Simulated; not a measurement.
# Structure optimisation: caesium, omega (AlB2-type)

Method: DFT, BLYP, plane waves (420 eV) with PAW, scalar-relativistic. The PAW files were generated under PBE, with cores re-solved for the functional.

k-point mesh 5×5×6, Fermi-Dirac smearing 0.1 eV, no spin polarisation. Cell and atoms relax.

Starting structure:

```
Cs
1.0
     8.54600    0.00000    0.00000
    -4.27300    7.40106    0.00000
     0.00000    0.00000    5.23870
Cs
3
Direct
  0.00000 0.00000 0.00000
  0.33333 0.66667 0.50000
  0.66667 0.33333 0.50000
```

Task: What cell does the relaxation end in?

Result: P6/mmm with a = 8.982 Å, c = 5.414 Å (c/a = 0.603); 126.08 Å³ per atom against 110.45 at the start (14.2 %).

Task: How much energy does the relaxation gain?

Result: 12.4 meV per atom.

Path of the relaxation (the plane waves are chosen anew near the end, which can shift the energy a little):

```csv
step,E − E(final) (meV/atom),V (Å³/atom),P (GPa),max force (eV/Å)
0,12.37,110.448,0.27,0.000
1,10.45,111.624,0.24,0.000
2,0.29,124.021,0.03,0.000
3,0.06,126.079,0.00,0.000
4,0.00,126.079,0.01,0.000
```

Cost: the BLYP relaxation behind this (3 atoms in its input) needed 18 s of wall time on 2 threads (processor not recorded). The program was a development build.
